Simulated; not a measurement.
Method: DFT PBE, scalar-relativistic, plane waves, PAW. All cells share a 420 eV cutoff and Γ-centred k meshes spaced about 0.3 Å⁻¹ or finer (0.25 for metals, 2π included). No spin polarisation.

Temperature and zero-point effects are left out.

Compare these two cells of W₂O, each relaxed at this level.

A.

Space group P3m1 (No. 156). a = 2.820 Å, b = 2.820 Å, c = 13.185 Å, α = 90.00°, β = 90.00°, γ = 120.00°
```
atom  site  symmetry       x       y       z
   W    1c       3m. 0.6667  0.3333  0.6469
   W    1a       3m. 0.0000  0.0000  0.4600
   W    1a       3m. 0.0000  0.0000  0.0894
   W    1c       3m. 0.6667  0.3333  0.2729
   O    1a       3m. 0.0000  0.0000  0.7409
   O    1b       3m. 0.3333  0.6667  0.9965
```

B.

Space group P6_3/mmc (No. 194). a = 2.933 Å, b = 2.933 Å, c = 10.217 Å, α = 90.00°, β = 90.00°, γ = 120.00°
```
atom  site  symmetry       x       y       z
   W    4f       3m. 0.3333  0.6667  0.6007
   O    2c      -6m2  0.3333  0.6667  0.2500
```

**Question.** Which form is favoured at zero pressure, and by what margin per atom?

**Answer.** A is lower, by 242 meV/atom. A has space group P3m1 (No. 156), 15.1 Å³/atom and no gap on its mesh; B has the anti-2H molybdenite type, space group P6_3/mmc (No. 194), 12.7 Å³/atom and no gap. Counting O atoms around W (those within 1.25 times the shortest such distance or 1.15 times the sum of covalent radii; the shortest distance is added where it is long for a bond; a slash parts the counts of unlike sites), A has W 1 from 3.7 Å/3/3+3 from 4.0 Å and B has W 3. In A, W on its first site has 3 O at 2.05 Å and 9 W at 2.82–2.95 Å; W on its second site is surrounded by 12 W at 2.82–2.96 Å; O on its first site has 3 W at 2.05 Å; 3 more sites not described. In B, W is surrounded by 3 O at 2.28 Å, 3 W at 2.66 Å and 7 W at 2.93–3.05 Å; around O lie 6 W at 2.28 Å. Both come from trial cells of a structure search.

No dispersion correction is applied, so the spacing and binding between layers, chains or molecules are poorly described (P3m1), and this can change margins and order among such cells. These runs have no spin–orbit coupling, which can matter for W. A magnetic state wasn't ruled out in cells without spin, among them P6_3/mmc. A has imaginary phonons (to 68i cm⁻¹ on its k mesh, which matters in a metal), so it may be a saddle point. Other cells relaxed within their symmetry can be saddle points.

Wall times, where recorded: PBE cell relaxation (2 runs, 6 atoms), 48 s to 5 min each on one thread; PBE phonon run, 24 min on 3 threads. They ran on Arm Neoverse V1. Launch command of the longest: `dft run input.yaml --threads 3 --pin off --max-ram 7680MiB --backend cpu --events-out ev --progress --plain --runs-dir out`. This isn't a like-for-like benchmark. The hosts were shared, so the times are rough. The program was a development build.
